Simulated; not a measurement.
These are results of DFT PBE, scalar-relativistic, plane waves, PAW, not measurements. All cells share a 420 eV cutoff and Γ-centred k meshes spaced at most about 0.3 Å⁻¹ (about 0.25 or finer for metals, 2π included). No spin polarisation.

Temperature and zero-point effects are left out.

**Question.** Order these relaxed structures of YTaTe2I by energy, lowest first, with the energy over the lowest of them.
A.

```xyz
10
Lattice="1.8643 -10.7112 0.0000 1.8643 10.7112 0.0000 0.0000 0.0000 7.5041" Properties=species:S:1:pos:R:3 pbc="T T T"
Y     1.8643   -2.0892    5.6281
Y     1.8643    2.0892    1.8760
Ta    1.8643    4.8779    5.6281
Ta    1.8643   -4.8779    1.8760
Te    1.8643   -6.9447    3.7929
Te    1.8643    6.9447    3.7112
Te    1.8643    6.9447    0.0409
Te    1.8643   -6.9447    7.4632
I     0.0000    0.0000    3.7520
I     0.0000    0.0000    0.0000
```

B.

```xyz
5
Lattice="4.0260 0.0000 0.0000 -2.0130 3.4866 0.0000 0.0000 0.0000 10.9756" Properties=species:S:1:pos:R:3 pbc="T T T"
Y     0.0000    2.3244    0.2538
Ta    0.0000    0.0000    4.0007
Te    2.0130    1.1622    2.4211
Te    0.0000    0.0000    9.4235
I     2.0130    1.1622    5.8520
```

**Answer.** A (0 meV/atom), B (74 meV/atom). Forms: A Cmcm; B P3m1. Counting I or Te atoms around Ta and Y (for each partner element, those within 1.25 times its shortest distance or 1.15 times the sum of covalent radii, where it is the nearest in units of that sum or under 1.3): A has Y 8, Ta 6; B has Y 6, Ta 6. Both come from invented guesses.

No dispersion correction is applied, so the spacing and binding between layers, chains or molecules are poorly described (P3m1), and this can change margins and order among such cells. Spin–orbit coupling, which can matter for I, Ta and Te, is left out. A magnetic state wasn't ruled out in cells without spin, among them P3m1. Cells relaxed within their symmetry can be saddle points. Some types were kept out of the candidates beforehand, so the set may lack a known form.
